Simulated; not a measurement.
A trial structure of AlHgO₂ was built thus: Al between sheets of the FeO2 type, stage 1 (P2_1, No. 4) (host HgO2; sites filled 1 of 1). A sheet's type names the database crystal that the layer was cut from. The dimensions are guesses.

Space group P2_1 (No. 4). a = 4.243 Å, b = 5.160 Å, c = 4.243 Å, α = 90.00°, β = 90.00°, γ = 90.00°
```
atom  site  symmetry       x       y       z
  Al    2a         1  0.5000  0.7475  0.2500
  Hg    2a         1  0.7500  0.0000  0.0000
   O    2a         1  0.7500  0.9950  0.5000
   O    2a         1  0.2500  0.9950  0.0000
```

Level of theory: DFT PBE, scalar-relativistic, plane waves, PAW. Cutoff 420 eV, Gaussian smearing, Γ-centred meshes. Cell and atoms relax first on a coarse mesh and then on a finer one. In between, the cell is made exact in the group found at 0.06 Å. In metals the finer mesh still leaves noise of several meV/atom or more. The steps can't lower the symmetry of their start. No spin polarisation.

A guess keeps its type if space group and coordination stay and the shape of the cell changes little (axis ratios within about 15 %, angles within 6°); the volume may change.

Question: Does it keep its structure type, or change into something else?

Answer: It doesn't keep its type. The symmetry goes from P2_1 (No. 4) to C222_1 (No. 20). The volume per atom grows by 44.9 %, from 11.6 to 16.8 Å³. The shortest distance goes from 1.97 Å (Al–Hg and Al–O) to 1.79 Å (Al–O). Counting neighbours within 15 % of an atom's shortest distance, the start has Al 6, Hg 6, O 4 and the end Al 4, Hg 2, O 2. In detail, at the end Al has 4 O at 1.79 Å; around Hg lie 2 O at 2.31 Å; O has 2 Al at 1.79 Å and 1 Hg at 2.31 Å.

```
Al Hg O
1.0
     2.25969   -7.50510    0.00000
     2.25969    7.50510    0.00000
     0.00000    0.00000    3.96767
Al Hg O
2 2 4
Direct
  0.74792 0.25208 0.25000
  0.25208 0.74792 0.75000
  0.93355 0.06645 0.75000
  0.06645 0.93355 0.25000
  0.05791 0.42834 0.99761
  0.42834 0.05791 0.00239
  0.94209 0.57166 0.49761
  0.57166 0.94209 0.50239
```

The last run used a 10×10×6 mesh (in the run's order of axes) for its 8-atom cell and Gaussian smearing of 0.10 eV. These runs have no spin–orbit coupling, which can matter for Hg. A structure relaxed within its symmetry needn't be a true minimum.

Wall time of the runs with 8 atoms in the input, where recorded: PBE single point, 8.6 s; PBE cell relaxation (2 runs), 12 min each. They ran on one thread of Intel Xeon at 2.7 GHz. Launch command: `dft run input.yaml --threads 1 --pin off --max-ram 2560MiB --backend cpu --events-out ev --progress --plain --runs-dir out`. Each time covers all that its run computed. The machines were shared, so the times are rough. The program was a development build.
